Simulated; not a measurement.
Cu Kα1 powder pattern (kinematic, no thermal factors).
```csv
2θ (°),relative intensity
14.26,6
21.47,4
27.74,2
28.76,7
30.46,100
34.57,1
39.70,56
45.57,6
47.29,41
47.88,1
49.65,1
52.03,19
52.48,2
56.29,6
57.30,16
58.99,2
59.55,5
63.40,13
67.76,2
72.50,2
72.92,7
74.43,2
77.37,13
79.34,12
82.75,12
82.99,3
86.75,2
86.90,1
87.99,7
```

The pattern is computed from a structure relaxed with the program, DFT PBE, scalar-relativistic, plane waves, PAW. Collinear spin, ending at 2.0 μB a primitive cell. Its elements are Mg, Ni, Se.

Question: Give the structure.

Answer: Mg$_{3}$NiSe$_{4}$.
Space group P-3m1 (No. 164). a = 3.842 Å, b = 3.842 Å, c = 12.408 Å, α = 90.00°, β = 90.00°, γ = 120.00°
```json
{"atom": "Mg", "site": "2c", "symmetry": "3m.", "x": "0.0000", "y": "0.0000", "z": "0.7389"}
{"atom": "Mg", "site": "1a", "symmetry": "-3m.", "x": "0.0000", "y": "0.0000", "z": "0.0000"}
{"atom": "Ni", "site": "1b", "symmetry": "-3m.", "x": "0.0000", "y": "0.0000", "z": "0.5000"}
{"atom": "Se", "site": "2d", "symmetry": "3m.", "x": "0.3333", "y": "0.6667", "z": "0.8694"}
{"atom": "Se", "site": "2d", "symmetry": "3m.", "x": "0.3333", "y": "0.6667", "z": "0.3925"}
```

A pattern alone doesn't exclude other cells with like lines; this is the one computed.

The structure comes from a generated guess; another structure or a mixture of phases may lie lower.

Cost: of two of the runs behind this (inputs of 8 atoms), the shorter took 5.7 min of wall time and the longer 6 min, on one thread of Intel Xeon at 2.7 GHz. For example: PBE cell relaxation, 6 min. Launch command: `dft run input.yaml --threads 1 --pin off --max-ram 2560MiB --backend cpu --events-out ev --progress --plain --runs-dir out`. The hosts were shared, so the times are rough. The program was a development build.
